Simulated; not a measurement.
All numbers below come from an electronic-structure code, DFT PBE, scalar-relativistic, plane waves, PAW. All cells share a 420 eV cutoff and Γ-centred k meshes spaced at most about 0.3 Å⁻¹ (about 0.25 or finer for metals, 2π included). Collinear spin in cells that started with moments and kept them past the coarse steps, no spin elsewhere.

All energies are static (0 K, no zero-point motion).

Two forms of TiW3C4 were relaxed alike.

1. (no spin)

Space group P-6m2 (No. 187). a = 5.883 Å, b = 5.883 Å, c = 2.823 Å, α = 90.00°, β = 90.00°, γ = 120.00°
| atom | site | symmetry | x | y | z |
| --- | --- | --- | --- | --- | --- |
| Ti | 1a | -6m2 | 0.0000 | 0.0000 | 0.0000 |
| W | 3j | mm2 | 0.5015 | 0.0030 | 0.0000 |
| C | 3k | mm2 | 0.8296 | 0.1704 | 0.5000 |
| C | 1d | -6m2 | 0.3333 | 0.6667 | 0.5000 |

2. (site moments Ti 0.3 μB)

Space group P-6m2 (No. 187). a = 2.940 Å, b = 2.940 Å, c = 11.303 Å, α = 90.00°, β = 90.00°, γ = 120.00°
```csv
atom,site,symmetry,x,y,z
Ti,1a,-6m2,0.0000,0.0000,0.0000
W,2g,3m.,0.0000,0.0000,0.7524
W,1b,-6m2,0.0000,0.0000,0.5000
C,2i,3m.,0.6667,0.3333,0.8712
C,2i,3m.,0.6667,0.3333,0.3755
```

**Question.** Which arrangement of the elements on these sites is preferred, and by what margin?

**Answer.** Cell 2 is lower, by 61 meV/atom. The two share one framework of sites and differ in which element sits where. Cell 1 has Ti and W ordered on tungsten carbide sites, space group P-6m2 (No. 187), 10.6 Å³/atom and no gap on its mesh; cell 2 has Ti and W ordered on tungsten carbide sites, space group P-6m2 (No. 187), 10.6 Å³/atom and no gap. Counting C atoms around Ti and W (those within 1.25 times the shortest such distance or 1.15 times the sum of covalent radii), cell 1 and cell 2 both have Ti 6, W 6. Their magnetic states differ too, which can make part of the margin. Both come from invented guesses.

These runs have no spin–orbit coupling, which can matter for W. Another magnetic order may lie lower. Cells relaxed within their symmetry can be saddle points.

Of two of the runs behind this (PBE cell relaxation; inputs of 8 atoms), the shorter took 2.1 min of wall time and the longer 5.7 min, on one thread of Intel Xeon Platinum 8259CL (Skylake/Cascade Lake). Launch command: `dft run input.yaml --threads 1 --pin off --max-ram 2560MiB --backend cpu --events-out ev --progress --plain --runs-dir out`. The hosts were shared with other jobs. The program was a development build.
